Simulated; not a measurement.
## Be₃TeSe₂ polymorphs, one row open

Theory: DFT PBE, scalar-relativistic, plane waves, PAW. All cells share a 420 eV cutoff and Γ-centred k meshes spaced at most about 0.3 Å⁻¹ (about 0.25 or finer for metals, 2π included). No spin polarisation.

All energies are static (0 K, no zero-point motion). Rows are sorted by volume; energies count from the lowest form computed. Coordination counts Se or Te atoms around Be (for each partner element, those within 1.25 times its shortest distance or 1.15 times the sum of covalent radii, where it is the nearest in units of that sum or under 1.3; a plus sign parts groups by distance over the sum of covalent radii; the shortest distance is added where it exceeds 1.18 times the sum of covalent radii; a slash parts the counts of unlike sites). The table shows 5 of 7 forms computed.

```csv
row,form,source,atoms,coordination,V (Å³/atom),gap on mesh (eV),ΔE (meV/atom)
1,R-3m,invented,6,Be 4 from 2.6 Å,18.4,0,?
2,P4mm,invented,6,Be 1/6,19.0,0,499
3,P-6m2,invented,6,Be 1+3/6 from 2.7 Å,20.4,0,696
4,P3m1,invented,6,Be 2/3/4,21.1,0,0
5,P-3m1,invented,6,Be 2,21.1,0,147
```

The cell of row 1:

```cif
data_structure
_symmetry_space_group_name_H-M 'P 1'
_symmetry_Int_Tables_number 1
_cell_length_a 8.1045
_cell_length_b 8.1045
_cell_length_c 8.1045
_cell_angle_alpha 28.993
_cell_angle_beta 28.993
_cell_angle_gamma 28.993
_cell_volume 110.61
loop_
_atom_site_label
_atom_site_type_symbol
_atom_site_fract_x
_atom_site_fract_y
_atom_site_fract_z
_atom_site_occupancy
Be1 Be 0.00000 0.50000 0.50000 1
Be2 Be 0.50000 0.00000 0.50000 1
Be3 Be 0.50000 0.50000 0.00000 1
Te1 Te 0.50000 0.50000 0.50000 1
Se1 Se 0.06702 0.06702 0.06702 1
Se2 Se 0.93298 0.93298 0.93298 1
```

Task: Estimate the missing energy, and say where the row ranks.

Result: 227 meV/atom, which puts it above row 5 and below row 2. Counting Se or Te atoms around Be, row 1 has Be 4 from 2.6 Å and the lowest form (row 4) has Be 2/3/4.

An observed structure of this formula, if there is one, may be missing.

Weakly bound directions are ill-defined at this level, which has no dispersion term (P3m1, P-3m1, R-3m), and this can change margins and order among such cells. These runs have no spin–orbit coupling, which can matter for Te. Cells relaxed within their symmetry can be saddle points. Some types were kept out of the candidates beforehand, so the set may lack a known form.
